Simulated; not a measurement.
**Gradients around a point defect in CdSe with Ba replacing Cd**

Defect: Ba replacing Cd, neutral cell, 32 atoms; a supercell of CdSe (wurtzite type, P6_3mc) built from a COD entry, with the ions relaxed around the defect (PBE).

Space group P3m1 (No. 156); a = 8.6000, c = 14.0400 Å, γ = 120.00°.

```csv
site,Wyckoff,site symmetry,x,y,z
Ba,1a,3m.,0.0000,0.0000,0.0458
Cd2,1a,3m.,0.0000,0.0000,0.4780
Cd3,3d,.m.,0.0151,0.5076,0.9901
Cd4,3d,.m.,0.9862,0.4931,0.5071
Cd9,3d,.m.,0.1785,0.8215,0.2625
Cd10,3d,.m.,0.1640,0.8360,0.7383
Cd15,1c,3m.,0.6667,0.3333,0.2405
Cd16,1c,3m.,0.6667,0.3333,0.7660
Se17,1a,3m.,0.0000,0.0000,0.2603
Se18,1a,3m.,0.0000,0.0000,0.6719
Se19,3d,.m.,0.0040,0.5020,0.1813
Se20,3d,.m.,0.9904,0.4952,0.6923
Se25,3d,.m.,0.1746,0.8254,0.4487
Se26,3d,.m.,0.1674,0.8326,0.9254
Se31,1c,3m.,0.6667,0.3333,0.4291
Se32,1c,3m.,0.6667,0.3333,0.9518
```

One atom of each set is listed.

Computed with an electronic-structure code: DFT, r2SCAN, plane waves and PAW, scalar-relativistic, 500 eV cutoff, Γ-centred 3×3×2 k-points, Fermi–Dirac smearing 0.01 eV.

C_Q = eQV_zz/h, which is 24.18 MHz for Q = 1 b and V_zz = 10²¹ V/m²; η = (V_xx − V_yy)/V_zz.

Moments used: Q(137Ba) = 236.0 mb. A dash for C_Q marks nuclei without such a moment.

The last gradient column comes from a run on the pure host: its own cell of 4 atoms at the same lattice, r2SCAN, 9×9×5 k-points, ions relaxed with PBE. Small differences can come from the two k-meshes.

Q: List the sites by distance from the defect with their parameters.

A: The run is not spin-polarised.

| site | atoms alike | distance (Å) | to the next image (Å) | V_zz (10²¹ V/m²) | η | C_Q (MHz) | V_zz (η) in the pure host |
| --- | --- | --- | --- | --- | --- | --- | --- |
| Ba | 1 | 0.00 | 8.60 | -15.92 | 0.00 | -90.9 | Cd 0.11 (0.00) |
| Se17 | 1 | 3.01 | 9.11 | -20.8 | 0.00 | – | 0.30 (0.00) |
| Se26 | 3 | 3.01 | 6.77 | -16.92 | 0.02 | – | 0.30 (0.00) |
| Cd9 | 3 | 4.04 | 7.12 | -5.09 | 0.68 | – | 0.11 (0.00) |
| Cd3 | 3 | 4.37 | 4.37 | 6.14 | 0.34 | – | 0.11 (0.00) |
| Se19 | 3 | 4.70 | 4.70 | 1.85 | 0.64 | – | 0.30 (0.00) |
| Cd10 | 3 | 4.96 | 7.89 | 3.62 | 0.30 | – | 0.11 (0.00) |
| Se32 | 1 | 5.14 | 5.14 | -0.78 | 0.00 | – | 0.30 (0.00) |
| Se18 | 1 | 5.25 | 8.79 | -3.07 | 0.00 | – | 0.30 (0.00) |
| Cd15 | 1 | 5.67 | 5.67 | 1.32 | 0.00 | – | 0.11 (0.00) |
| Cd2 | 1 | 6.07 | 7.97 | 4.07 | 0.00 | – | 0.11 (0.00) |
| Se25 | 3 | 6.23 | 8.60 | -4.86 | 0.03 | – | 0.30 (0.00) |
| Se31 | 1 | 7.32 | 7.32 | 3.08 | 0.00 | – | 0.30 (0.00) |
| Cd4 | 3 | 7.77 | 7.77 | 2.03 | 0.67 | – | 0.11 (0.00) |

The nearest sites are listed, then the nearest (where missing) and the farthest of each element: 14 of 16 sites, with |V_zz| up to 3.20 on the others.

Against the pure host, among the host's own atoms, the gradient tensor moves most on Se17 at 3.01 Å, by 21.1 along its most changed direction (V_zz from 0.30 to -20.8); on Cd4, the farthest listed (7.77 Å), it moves by 2.09. On Se26, Se19, Se25 and Cd4 the largest value lies along another axis than in the host, so the two V_zz can't be compared directly. On Se17, Se32 and Se18 the defect's part outweighs the host's, and V_zz turns sign along the same axis.

The impurity has 4 Se at 3.01 Å. It stands 0.6 Å off the host's site.

The defect repeats with the cell of 32 atoms, so it feels its images. Cd3, Se19, Se32, Cd15, Se31 and Cd4 lie about as near to a second image as to the first, so V_zz and η there (zeros too) aren't those beside a lone defect. The relaxation keeps the site symmetry 3m of the start, so the impurity can move only along its axis; a start off the site could end lower. Without spin–orbit coupling (the program notes it for Ba and Cd) the gradients can shift by some per cent, and by up to a factor of two, as the program warns.

Hardware: 4 threads of AMD EPYC 9R45 96-Core Processor (Zen 5) (x86_64; 16 cores open to the job, memory cap 8.0 GiB, no GPU), a shared host with a load of 0.5 a core. Wall time 53 s, CPU time 3.4 min, peak memory 5.8 GiB.
